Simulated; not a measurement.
All numbers below come from DFT PBE, scalar-relativistic, plane waves, PAW. All cells share a 420 eV cutoff and Γ-centred k meshes spaced at most about 0.3 Å⁻¹ (2π included). Spin is collinear.

Each guess is relaxed in cell and atoms at zero pressure, on a coarse mesh first where it starts far from rest and then on a converged one. The steps can't lower the symmetry of the start, but it can rise. Energies are static (0 K, no zero-point motion).

Two unrelaxed guesses for AlRuC4N4:

Guess 1. (collinear spin from parallel moments)

```
CELL_PARAMETERS angstrom
5.80641 0.00000 0.00000
0.00000 5.80641 0.00000
0.00000 0.00000 5.80641
ATOMIC_POSITIONS crystal
Al 0.50000 0.50000 0.50000
Ru 0.00000 0.00000 0.00000
C 0.18853 0.18853 0.18853
C 0.18853 0.81147 0.81147
C 0.81147 0.18853 0.81147
C 0.81147 0.81147 0.18853
N 0.30486 0.30486 0.30486
N 0.30486 0.69514 0.69514
N 0.69514 0.30486 0.69514
N 0.69514 0.69514 0.30486
```

Guess 2. (collinear spin from parallel moments)

```
CELL_PARAMETERS angstrom
5.80814 0.00000 0.00000
0.00000 5.80814 0.00000
0.00000 0.00000 5.80814
ATOMIC_POSITIONS crystal
Al 0.00000 0.00000 0.00000
Ru 0.50000 0.50000 0.50000
C 0.18638 0.18638 0.18638
C 0.18638 0.81362 0.81362
C 0.81362 0.18638 0.81362
C 0.81362 0.81362 0.18638
N 0.30268 0.30268 0.30268
N 0.30268 0.69732 0.69732
N 0.69732 0.30268 0.69732
N 0.69732 0.69732 0.30268
```

Question: Where do they end, and which end is lower?

Answer: Guess 1 ends lower, by 266 meV/atom. Guess 1: P-43m at 19.6 Å³/atom → P-43m at 19.2 Å³/atom; Guess 2: P-43m at 19.6 Å³/atom → P-43m at 21.3 Å³/atom. The shortest distance is 1.18 Å (C–N) in the end of guess 1 and 1.17 Å (C–N) in the end of guess 2. End of guess 1. Conventional cell: a = 5.768 Å. Al is surrounded by 4 N at 1.84 Å; Ru has 4 C at 1.97 Å; C is surrounded by 1 N at 1.18 Å and 1 Ru at 1.97 Å; N is surrounded by 1 C at 1.18 Å and 1 Al at 1.84 Å. End of guess 2. Conventional cell: a = 5.968 Å. Al is surrounded by 4 C at 1.97 Å; Ru has 4 N at 2.03 Å; around C lie 1 N at 1.17 Å and 1 Al at 1.97 Å; N has 1 C at 1.17 Å and 1 Ru at 2.03 Å.

Ends held by symmetry can be saddle points. Even the lowest of the cells shown lies +0.21 eV/atom against the elements. Another magnetic order may lie lower. Some candidate types were left out of the draw beforehand, so a known form may be missing.
